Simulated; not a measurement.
# Equation of state of yttrium, hcp

Method: DFT, PBE, plane waves (420 eV) with PAW, scalar-relativistic.

The cell is scaled uniformly from the relaxed one, with fractional coordinates and shape fixed. Energies are extrapolated to zero smearing, pressures are those at the given smearing. Magnetic state: non-magnetic.

| V (Å³/atom) | E − E₀ (meV/atom) | P (GPa) |
| --- | --- | --- |
| 28.905 | 72.0 | 6.31 |
| 30.219 | 30.5 | 3.90 |
| 31.533 | 7.3 | 1.83 |
| 32.846 | -0.1 | 0.04 |
| 34.160 | 6.2 | -1.47 |
| 35.474 | 24.0 | -2.75 |
| 36.788 | 51.5 | -3.84 |

Q: Fit a third-order Birch-Murnaghan equation.

A: V₀ = 32.87 Å³/atom, B₀ = 41 GPa, B₀′ = 2.9.

Timing: 7 timed runs behind this (PBE equation of state; inputs of 2 atoms) took 5 to 6.1 s of wall time each (median 5.4 s), on 4 threads (processor not recorded). The program was a development build.
